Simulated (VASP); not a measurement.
This VASP 6.6.1 run on TiO needs a look.

File INCAR:

```
PREC     = Accurate       # precision mode
ENCUT    = 520            # plane-wave cutoff, eV
EDIFF    = 1E-7           # SCF threshold, eV
ISMEAR   = -1             # smearing method
SIGMA    = 0.05           # smearing width, eV
LREAL    = F              # projectors in reciprocal space
LASPH    = T              # aspherical terms in the spheres
NELM     = 80             # most SCF steps
ALGO     = Damped         # electronic algorithm
ISIF     = 2              # what is computed and relaxed
LWAVE    = F              # write WAVECAR
LCHARG   = F              # write CHGCAR
GGA      = PE             # functional
LHFCALC  = T              # exact exchange
HFSCREEN = 0.2            # screening, 1/A
AEXX     = 0.05           # exact-exchange fraction
PRECFOCK = Fast         
NBANDS   = 16             # bands
TIME     = 2.0
```

KPOINTS

```
Automatic mesh
0
Gamma
  5 5 4
```

POSCAR

```
TiO
1.0
    3.0093900000      0.0000000000      0.0000000000
    0.0000000000      3.0093900000      0.0000000000
    0.0000000000      0.0000000000      3.6804200000
Ti O
1 1
Direct
    0.0000000000      0.0000000000      0.0000000000
    0.0000000000      0.0000000000      0.5000000000
```

Potentials or basis: VASP PAW PBE potentials, release 64 (Ti_sv, O).

Command:

```console
$ cat potpaw_PBE.64/Ti_sv/POTCAR potpaw_PBE.64/O/POTCAR > POTCAR
$ mpirun -np 1 vasp_std > vasp.out
```

OUTCAR:

```text
PREC = Accurate
   ENCUT = 520
   EDIFF = 1E-7
   ISMEAR = -1
   LREAL = F
   LASPH = T
   NELM = 80
   ISIF = 2
   GGA = PE
   LHFCALC = T
   HFSCREEN = 0.2
   AEXX = 0.05
   PRECFOCK = Fast

 ion  position               nearest neighbor table
   1  0.000  0.000  0.000-   2 1.84   2 1.84
   2  0.000  0.000  0.500-   1 1.84   1 1.84

  LATTYP: Found a simple tetragonal cell.
 ALAT       =     3.0093900000
 C/A-ratio  =     1.2229787432

  Lattice vectors:

[... 137 lines left out ...]
   EFERMI =   0.00;   METHOD = LEGACY
   ISMEAR =    -1;   SIGMA  =   0.05  broadening in eV -4-tet -1-fermi 0-gaus
   EFERMI_NEDOS =   21; number of points for ismear=-14 and -15
   IALGO  =     53    algorithm
   IMIX   =      4    mixing-type and parameters
     AMIX     =   0.40;   BMIX     =  1.00
     AMIX_MAG =   1.60;   BMIX_MAG =  1.00
  volume/ion in A,a.u.               =      16.67       112.47
  Fermi-wavevector in a.u.,A,eV,Ry     =   1.333156  2.519299 24.181692  1.777304
  Thomas-Fermi vector in A             =   2.462036
   LORBIT       =      0    0 simple, 1 ext, 2 COOP (PROOUT), +10 PAW based schemes
   GGA     = PE    functional components
   LHFCALC =     T    Hartree Fock is set to
   PRECFOCK=fast      Normal, Fast or Accurate (Low or Medium for compatibility)
   ENCUT4O =  -1.0   cutoff for four orbital integrals eV
   NKREDX  =     1    reduce k-point grid by
   NKREDY  =     1    reduce k-point grid by
   NKREDZ  =     1    reduce k-point grid by
   AEXX    =    0.0500 exact exchange contribution
   HFSCREEN=    0.2000 screening length (either q_TF or 0.3 A-1)
   HFSCREENC=   0.2000 screening length for correlation (either q_TF or 0.3 A-1)
   ENCUTFOCK=  -1.0 apply spherical cutoff to Coloumb kernel
   IVDW    =     0    specifies the selected vdW correction
   LEPSILON=     F    determine dielectric tensor
   LRPA    =     F    only Hartree local field effects (RPA)
 non-spin polarized calculation
  energy-cutoff  :      520.00
  volume of cell :       33.33
 maximum number of plane-waves:       910
 NGX is ok and might be reduce to    24
  NGX = 14; NGY = 14; NGZ = 16
   NGX = 11   NGY = 11   NGZ = 13

 number of electron      17.9999994 magnetization

 Free energy of the ion-electron system (eV)
  ---------------------------------------------------
  ext. energy  EPLUGINS =         0.00000000
  ---------------------------------------------------
  free energy    TOTEN  =       660.28683552 eV

  energy without entropy =      660.29266003  energy(sigma->0) =      660.28974777

------------------------ aborting loop because hard stop was set ---------------------------------------
```

On the terminal:

```text
POSCAR found type information on POSCAR TiO
 POSCAR found :  2 types and       2 ions
[... 26 lines left out ...]

 soft stop encountered!  aborting job ...
```

Question: How did it end, and where is the flaw?

Answer: The calculation hadn't finished when its time ran out. The input holds a flaw that was put in on purpose: damping step far too long (ALGO = Damped; TIME = 2).

Cost: the HSE(alpha single point behind this (2 atoms in its input) was stopped at its time limit after 6 min of wall time on one MPI rank of AMD EPYC 9R45 (Zen 5). The host was shared with other jobs, which can slow a run.
